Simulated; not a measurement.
**SiGe: a trial structure relaxed**

Where does this trial cell of SiGe go when cell and atoms are let free?

Computed with an electronic-structure code (DFT PBE, scalar-relativistic, plane waves, PAW, unless a step's input says otherwise).

### 1 The system as given

Symmetry: P6/mmm, No. 191, hexagonal system. Conventional cell: a = 2.768 Å, b = 2.768 Å, c = 5.198 Å, α = 90.00°, β = 90.00°, γ = 120.00°. Si (site symmetry 6/mmm) is surrounded by 2 Ge at 2.60 Å and 6 Si at 2.77 Å. Ge (site symmetry 6/mmm) is surrounded by 2 Si at 2.60 Å and 6 Ge at 2.77 Å.

Structure file:

```cif
data_structure
_symmetry_space_group_name_H-M 'P6/mmm'
_symmetry_Int_Tables_number 191
_cell_length_a 2.7676
_cell_length_b 2.7676
_cell_length_c 5.1979
_cell_angle_alpha 90.000
_cell_angle_beta 90.000
_cell_angle_gamma 120.000
_cell_volume 34.48
loop_
_atom_site_label
_atom_site_type_symbol
_atom_site_symmetry_multiplicity
_atom_site_Wyckoff_symbol
_atom_site_fract_x
_atom_site_fract_y
_atom_site_fract_z
_atom_site_occupancy
Si1 Si 1 a 0.00000 0.00000 0.00000 1
Ge1 Ge 1 b 0.00000 0.00000 0.50000 1
```

The start is an ordering of an alloy on its end members' structure types: elements ordered on the sites of the Si type, Si/Ge on Si (P6/mmm, No. 191).

### 2 A first look at the guess

File input.yaml:

```yaml
crystal:
  lattice:
    - [2.76761971, 0.0, 0.0]
    - [-1.38380985, 2.39682897, 0.0]
    - [0.0, 0.0, 5.19791158]
  atoms:
    - { symbol: Si, position: [0.0, 0.0, 0.0] }
    - { symbol: Ge, position: [0.0, 0.0, 0.5] }
basis:
  ecutwfc: 420
kpoints:
  mp_grid: { grid: [6, 6, 4] }
hamiltonian:
  xc: pbe
scf:
  occupations: { method: gaussian, width: 0.1 }
  lower_state_search: "off"
output:
  forces: true
  stress: true
  eigenvalues: true
```

On the command line:

```console
$ dft run input.yaml --threads 1 --pin off --max-ram 2560MiB --backend cpu --events-out ev --progress --plain --runs-dir out
```

The log of the run, shortened:

```text
[...]
SCF converged after 6 iterations
Free energy (F): -4930.012969 eV
[...]
E sigma→0 (E₀):  -4930.008526 eV
Entropy (-TS):   -0.008887 eV (-4.444 meV/atom)
Fermi energy:    10.584382 eV
[...]
--- Forces (eV/Å), atoms counted from 1 ---
  atom   1  Si     0.00000000    -0.00000000     0.00000000
  atom   2  Ge    -0.00000000     0.00000000     0.00000000
[...]
--- Stress (GPa, compression-positive) ---
       -5.024727      -0.000000      -0.000000
       -0.000000      -5.024727      -0.000000
       -0.000000      -0.000000      12.054782
  P = ⅓ Tr σ = 0.6684 GPa (6.684 kbar)
--- Band table (eV; the first three rows and the last of 21) ---
  k-point 0: bands = ["-14.4284", "-14.4284", "-14.3970", "-14.2672", "-14.2672", "-3.1624", "1.2352", "3.9153", "17.3503", "19.0373", "19.1871", "19.1871", "22.3978"]
[...]
```

Run time: 0.61 s. Hardware: 1 thread of Intel Xeon Platinum 8488C (Sapphire Rapids), shared host; peak memory 0.34 GiB.

The probe gives pressure 0.7 GPa, largest force 0.00 eV/Å, gap on this mesh none (metal). The relaxation goes to the converged mesh at once.

### 3 Relaxation on the finer mesh

Edit input.yaml of step 2 so:

```diff
@@ -11,3 +11,3 @@
 kpoints:
-  mp_grid: { grid: [6, 6, 4] }
+  mp_grid: { grid: [24, 24, 12] }
 hamiltonian:
@@ -16,3 +16,2 @@
   occupations: { method: gaussian, width: 0.1 }
-  lower_state_search: "off"
 output:
@@ -21 +20,10 @@
   eigenvalues: true
+  write_density: true
+  write_potential: true
+  elf: true
+  volumetric_format: npy
+relax:
+  adjacent_minimum: "off"
+  f_tol: 0.01
+  max_steps: 80
+  cell: { stress_tol: 0.05 }
```

On the command line:

```console
$ dft run input.yaml --threads 1 --pin off --max-ram 2560MiB --backend cpu --events-out ev --progress --plain --runs-dir out
```

The log of the run, shortened:

```text
Warning: RAYON_NUM_THREADS=1 ignored (pool sized by the plan → 1); use --threads N
[...]
Pseudopotentials: kind: paw
Pseudopotential: Si, paw, valence charge 4, recommended cutoff 420 eV (normal), Si.paw
Pseudopotential: Ge, paw, valence charge 14, recommended cutoff 420 eV (normal), Ge.paw
Functional definition: PBE
[...]
Crystal: 2 atoms, lattice volume = 34.480 Å³
Basis set: ecut = 420 eV, 665 PW (Γ), exchange–correlation on 40×40×72 points (8 copies of the dense FFT grid, shifted against one another)
Bands: 13, of which v1, the nominal top of the filled ones, is band 9 counted from 1 (8 counted from 0)
Symmetry: 24 space group operations
Space group: P6/mmm (ITA 191), of the structure as read, at distance tolerance 3.3e-5 Å
k-points: 427 of 6912
[...]
SCF iter   1: F=—  HF=-4930.122724 eV  |F-HF|=—  |Δ(HF+E_count)|=         —  Δρ=1.13e-3  dr2=2.79e-4  ethr=1.77e-3  ⟨swp⟩=5.1  Hψ=31018  notcnv=0
[...]
--- Stress (GPa, compression-positive) ---
        0.010397       0.000000       0.000000
        0.000000       0.010397      -0.000000
        0.000000      -0.000000       0.012252
  P = ⅓ Tr σ = 0.0110 GPa (0.110 kbar)
--- Band table (eV; the first three rows and the last of 427) ---
  k-point 0: bands = ["-14.3271", "-14.3271", "-14.3022", "-14.1716", "-14.1716", "-3.1156", "1.3914", "3.9745", "17.7421", "19.1603", "19.1603", "19.2497", "22.5057"]
[...]
--- Relaxed structure (3 steps of the walk, 3 accepted, 1 SCFs on fresh bases) ---
  F+E_penalty+E_count = -4930.12446032 eV   max|allowed force component| = 5.136e-34 eV/Å   (the final SCF, on the basis selected at the relaxed cell)
  cell:  # Å, volume = 34.2608 Å³
    - [2.770419368895324, -2.889671544090869e-9, -3.384489878757163e-33]
    - [-1.3852096819451332, 2.399253554044638, 7.932553893896921e-33]
    - [-6.356465469508728e-33, 1.3533120031857294e-32, 5.154375683060142]
  atoms:
    - { symbol: Si, position: [-5.296385858936763e-37, 2.0925325089013868e-37, 0.0] }
    - { symbol: Ge, position: [5.296385858936459e-37, -2.092532508896242e-37, 0.49999999999999994] }
```

Wall time 34 s (1 thread of Intel Xeon Platinum 8488C (Sapphire Rapids), shared host); peak memory 0.55 GiB.

The steps of the relaxation:

| step | energy from step 1 (eV/cell) | largest force component (eV/Å) | pressure (GPa) | volume (Å³) |
| --- | --- | --- | --- | --- |
| 1 | 0.0000 | 0.0000 | -0.51 | 34.48 |
| 2 | -0.0019 | 0.0000 | -0.11 | 34.31 |
| 3 | -0.0019 | 0.0000 | 0.01 | 34.26 |
| 4 | -0.0019 | 0.0000 | 0.01 | 34.26 |

Step 1 is the start. Step 4 repeats the geometry before it on a plane-wave basis chosen anew for that cell, so its energy need not be comparable with the rows above.

|  | before | after | change |
| --- | --- | --- | --- |
| a (Å) | 2.768 | 2.770 | +0.1 % |
| b (Å) | 2.768 | 2.770 | +0.1 % |
| c (Å) | 5.198 | 5.154 | -0.8 % |
| volume (Å³/atom) | 17.24 | 17.13 | -0.6 % |
| shortest distance (Å) | 2.599 | 2.577 | -0.8 % |
| space group (0.01 Å) | P6/mmm | P6/mmm | same |

Forces and stress were held to the start's 24 operations: a distortion of lower symmetry was not tested.

Density in a lattice plane of the grid's cell (edges 2.77 and 5.15 Å, at 0.000 of the third edge), which holds Si and Ge.

Ten even steps from ' ' (0.06 e/Å³) to '@' (56.44 e/Å³):
```
                        
                        
                        
                        
                        
                        
                        
                        
==::                  ::
@@++..              ..++
==::                  ::
                        
                        
                        
                        
                        
                        
                        
                        
                        
```
Columns run along the first of these edges and rows up along the second, over one cell in 12 and 20 even steps from the bottom left corner. Atoms in the plane (fractional): Si at (1.00, 0.00), Ge at (0.00, 0.50).

ELF in the same plane.

Ten even steps from '0' (0.02) to '9' (0.85):
```
545787678754
667775557776
998753335789
998642124689
887531113578
666532123566
444443234444
123444444432
001344544310
301345554310
001344544310
123444444432
444443234444
666532123566
887531113578
998642124689
998753335789
667775557776
545787678754
854788788745
```
Columns run along the first of these edges and rows up along the second, over one cell in 12 and 20 even steps from the bottom left corner. Atoms in the plane (fractional): Si at (1.00, 0.00), Ge at (0.00, 0.50).

Both are smooth fields of the valence electrons: close to the nuclei they are not physical.

Maxima of ELF outside the ion cores: 0.86 on the Si–Ge line, 1.0 Å from Si; 0.74 in the shell around Si, 0.9 Å from Si; 0.74 on the Si–Si line, 1.0 Å from Si.

### 4 Variant: occupations.method methfessel_paxton, occupations.width 0.01

File input.yaml:

```yaml
crystal:
  lattice:
    - [2.7704193689, -2.9e-09, 0.0]
    - [-1.3852096819, 2.399253554, 0.0]
    - [0.0, 0.0, 5.1543756831]
  atoms:
    - { symbol: Si, position: [0.0, 0.0, 0.0] }
    - { symbol: Ge, position: [0.0, 0.0, 0.5] }
basis:
  ecutwfc: 420
kpoints:
  mp_grid: { grid: [24, 24, 12] }
hamiltonian:
  xc: pbe
scf:
  occupations: { method: methfessel_paxton, width: 0.01 }
output:
  forces: true
  eigenvalues: true
  stress: true
```

On the command line:

```console
$ dft run input.yaml --threads 1 --pin off --max-ram 2560MiB --backend cpu --events-out ev --progress --plain --runs-dir out
```

The log of the run, shortened:

```text
Warning: RAYON_NUM_THREADS=1 ignored (pool sized by the plan → 1); use --threads N
[...]
[... 4 set-up lines as earlier in the session ...]
[...]
Crystal: 2 atoms, lattice volume = 34.261 Å³
Basis set: ecut = 420 eV, 665 PW (Γ), exchange–correlation on 40×40×72 points (8 copies of the dense FFT grid, shifted against one another)
Bands: 13, of which v1, the nominal top of the filled ones, is band 9 counted from 1 (8 counted from 0)
[... 1 set-up line as earlier in the session ...]
Space group: P6/mmm (ITA 191), of the structure as read, at distance tolerance 3.2e-5 Å
k-points: 427 of 6912
[...]
SCF iter   1: F=—  HF=-4930.123007 eV  |F-HF|=—  |Δ(HF+E_count)|=         —  Δρ=1.16e-3  dr2=3.28e-4  ethr=1.77e-3  ⟨swp⟩=5.8  Hψ=32436  notcnv=0
[...]
SCF converged after 5 iterations
Stability not checked: this state was not tested for a lower state beside it, because cold or Methfessel-Paxton smearing, or corrected tetrahedra, fill the levels in a way that the test cannot read (fill_not_monotonic; see scf.lower_state_search)
Free energy (F): -4930.122852 eV
[...]
E sigma→0 (E₀):  -4930.122857 eV
Entropy (-TS):   0.000019 eV (0.009 meV/atom)
Fermi energy:    10.418599 eV
[...]
--- Forces (eV/Å), atoms counted from 1 ---
  atom   1  Si     0.00000000     0.00000000     0.00000000
  atom   2  Ge     0.00000000     0.00000000     0.00000000
[...]
--- Stress (GPa, compression-positive) ---
       -0.036802       0.000000       0.000000
        0.000000      -0.036802       0.000000
        0.000000       0.000000       0.128797
  P = ⅓ Tr σ = 0.0184 GPa (0.184 kbar)
--- Band table (eV; the first three rows and the last of 427) ---
  k-point 0: bands = ["-14.3259", "-14.3259", "-14.3007", "-14.1702", "-14.1702", "-3.1153", "1.3915", "3.9747", "17.7422", "19.1604", "19.1604", "19.2498", "22.5061"]
[...]
```

Wall time 6.1 s (1 thread of Intel Xeon Platinum 8488C (Sapphire Rapids), shared host); peak memory 0.5 GiB.

```csv
run,ending,energy change,pressure (GPa),gap (eV),force (eV/Å),cycles,time
step 3,converged,0,0.0,0.00,0.00,-,34 s
variant,converged,+0.1 meV/atom (σ→0),0.0,0.00,0.00,5,6.1 s
```

Changing the smearing hardly moves the energy: +0.1 meV/atom.

### 5 What came out

| quantity | value |
| --- | --- |
| symmetry at the end (tolerance 0.05 Å) | space group P6/mmm (No. 191) |
| conventional cell | a = 2.770 Å, b = 2.770 Å, c = 5.154 Å, α = 90.00°, β = 90.00°, γ = 120.00° |
| volume | 17.13 Å³/atom |
| energy over the elements | +0.33 eV/atom |
| gap on the mesh | none (metal) |

The space group P6/mmm (No. 191) is kept, and the volume per atom shrinks by 0.6 % from the first guess. The formation energy is positive, so the separate elements lie lower. No finished test with a distortion of lower symmetry is shown, so the end may be a saddle point.
